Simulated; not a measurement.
Computed with DFT PBE, scalar-relativistic, plane waves, PAW. All cells share a 420 eV cutoff and Γ-centred k meshes spaced at most about 0.3 Å⁻¹ (about 0.25 or finer for metals, 2π included). No spin polarisation.

These are static total energies at zero pressure.

Two relaxed structures of Sc₂Ga₅As:

A.

```
Sc Ga As
1.0
     3.90058    0.00000    0.00000
     0.00000    3.90058    0.00000
     0.00000    0.00000    9.44608
Sc Ga As
2 5 1
Direct
  0.50000 0.50000 0.50000
  0.00000 0.00000 0.00000
  0.00000 0.50000 0.75967
  0.50000 0.00000 0.75967
  0.50000 0.50000 0.00000
  0.00000 0.50000 0.24033
  0.50000 0.00000 0.24033
  0.00000 0.00000 0.50000
```

B.

```
Sc Ga As
1.0
     4.06949    0.00000    0.00000
     0.00000    4.06949    0.00000
     0.00000    0.00000   17.82110
Sc Ga As
4 10 2
Direct
  0.00000 0.50000 0.92505
  0.50000 0.00000 0.07495
  0.50000 0.00000 0.30425
  0.00000 0.50000 0.69575
  0.00000 0.00000 0.19593
  0.50000 0.50000 0.19593
  0.50000 0.50000 0.80407
  0.00000 0.00000 0.80407
  0.00000 0.50000 0.32011
  0.50000 0.50000 0.57190
  0.50000 0.50000 0.42810
  0.00000 0.00000 0.57190
  0.00000 0.00000 0.42810
  0.50000 0.00000 0.67989
  0.00000 0.50000 0.07638
  0.50000 0.00000 0.92362
```

**Question.** Which would you expect to be lower, and how large is the difference?

**Answer.** B is lower, by 33 meV/atom. A has space group P4/mmm (No. 123), 18.0 Å³/atom and no gap on its mesh; B has space group P4/nmm (No. 129), 18.4 Å³/atom and no gap. Counting Ga or Sc atoms around As (for each partner element, those within 1.25 times its shortest distance or 1.15 times the sum of covalent radii, where it is the nearest in units of that sum or under 1.3; a plus sign parts groups by distance over the sum of covalent radii), A has As 4 and B has As 5+4. In A, Sc on its first site has 4 As at 2.76 Å and 8 Ga at 3.13 Å; Ga on a site of symmetry 2mm has 4 Ga at 2.76 Å, 2 Ga at 2.99 Å, 4 Sc at 2.99–3.13 Å and 2 As at 3.13 Å; around As lie 4 Sc at 2.76 Å and 8 Ga at 3.13 Å; 2 more sites not described. In B, Sc on its first site is surrounded by 1 As at 2.70 Å, 4 As at 2.88 Å and 4 Ga at 2.96 Å; around Ga on a site of symmetry 2mm lie 4 Sc at 2.80–2.96 Å, 6 Ga at 2.88–3.01 Å and 2 As at 2.95 Å; As is surrounded by 1 Sc at 2.70 Å, 4 Sc at 2.88 Å and 4 Ga at 2.95 Å; 3 more sites not described. Both come from invented guesses.

Cells relaxed within their symmetry can be saddle points.
